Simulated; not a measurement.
**Cu started on an O site next to O started in the widest void in rutile TiO2, 73 atoms, charge +1**

All numbers come from an electronic-structure code (PAW, plane waves, no spin–orbit coupling) at the single k point (¼, ¼, ¼) without its symmetry partners. The atoms were relaxed with PBEsol in a fixed cell; other functionals are single points on those atoms unless said otherwise. The valence top and gap of the host come from its small cell on a dense mesh, with the band extrema sought between the mesh points, lined up by the mean potential, PBEsol gap 1.87 eV, r²SCAN gap 2.24 eV. The charge correction uses an assumed dielectric constant of 100.

Cell: a = 9.183 Å, b = 9.183 Å, c = 8.817 Å, α = 90.00°, β = 90.00°, γ = 90.00°.

Nearest atoms after relaxation, from the placed atom (for vacancies from the middle of the vacant sites): O at 1.93 Å, O at 1.93 Å, O at 1.93 Å, O at 1.93 Å, Ti at 2.60 Å, Ti at 2.60 Å, Ti at 2.60 Å, Ti at 2.61 Å.

Chemical potentials μ are those of reference phases of the elements at zero temperature by the same functional (the usual solids, diamond for C, grey Sn, and the molecules H2, N2, O2, F2, Cl2, Br2 and S8).

```tsv
functional	E(defect) − E(host) − Σ nμ + q·E_VBM (eV)	monopole (eV)	alignment (eV)	formation energy at E_F = VBM (eV)	moment (μB)	wall time, shared host
PBEsol	-0.11	0.02	0.29	0.20	0 (no spin)	31 s on NVIDIA H100 (relaxation)
r²SCAN	-0.16	0.02	0.29	0.15	0 (no spin)	8.3 s on NVIDIA H100
```

r²SCAN one-electron levels near the gap (the ten most localised at most), from the host's valence top, not corrected for the charge's images:

```
level (eV)  spin  filling  atoms sharing it  element of the atom with most weight
     -0.21  both     2.00              45.0                                spread
     -0.09  both     2.00               2.5                                    Cu
      0.10  both     2.00               1.7                                    Cu
      0.43  both     2.00               2.4                                    Cu
      0.46  both     2.00               2.3                                    Cu
      1.23  both     2.00               2.9                                    Cu
      2.49  both     0.00              21.7                                    Ti
      2.50  both     0.00              21.7                                    Ti
```

All elements are taken at their own reference at once; growth conditions shift these energies, within the limits that competing phases set.

The runs had no spin; a d shell or close levels can favour a state with a moment.

One k point and a cell of this size can leave errors of several tenths of an eV in such numbers.
